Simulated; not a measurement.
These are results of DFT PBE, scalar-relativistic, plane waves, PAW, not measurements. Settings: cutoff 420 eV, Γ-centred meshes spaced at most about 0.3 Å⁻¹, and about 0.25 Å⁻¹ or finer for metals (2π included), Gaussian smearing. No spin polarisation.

Formation energies are uncorrected and refer to the elements' standard structures at the same level (O₂ as a molecule).

These are static total energies at zero pressure. Larger cells and other orderings weren't all tried, so the list isn't exhaustive. An odd number of electrons in the primitive cell allows no gap without spin; a larger cell or a magnetic state could open one. The cell is a metal run without spin; a magnetic state may lie lower.

A search for La3O2 gave 5 distinct relaxed structures. Coordination counts O atoms around La (those within 1.25 times the shortest such distance or 1.15 times the sum of covalent radii, 1.27 where that leaves under three; the shortest distance is added where it exceeds 1.18 times the sum of covalent radii; a slash parts the counts of unlike sites). Cells relaxed within their symmetry can be saddle points.

Question: What is the best candidate for La3O2?

Answer: The one with space group P-3m1 (No. 164), reached from: Mg3Sb2 type (P-3m1). It has a = 3.689 Å, c = 9.458 Å, 22.3 Å³/atom, no gap on the mesh. Around La on a site of symmetry 3m lie 3 O at 2.66 Å; La on a site of symmetry -3m has 6 O at 2.53 Å; O is surrounded by 6 La at 2.53–2.66 Å. Its energy over the elements is −2.14 eV/atom. Whether it is stable depends on the other phases of the system, which aren't compared here. An observed structure of this formula, if there is one, may be missing.

```
CELL_PARAMETERS angstrom
3.68853 0.00000 0.00000
-1.84426 3.19436 0.00000
0.00000 0.00000 9.45815
ATOMIC_POSITIONS crystal
La 0.33333 0.66667 0.68572
La 0.66667 0.33333 0.31428
La 0.00000 0.00000 0.00000
O 0.33333 0.66667 0.14537
O 0.66667 0.33333 0.85463
```

Question: How much higher is the R32 structure with 21.4 Å³/atom and coordination La 4 (reached from: Ni3S2 type (R32))?

Answer: 258 meV/atom. It has no gap on its mesh.

Question: How much higher is the I4/mmm structure with 42.4 Å³/atom and coordination La 2/8 from 4.1 Å (reached from: random cell)?

Answer: 1.02 eV/atom. It has no gap on its mesh.
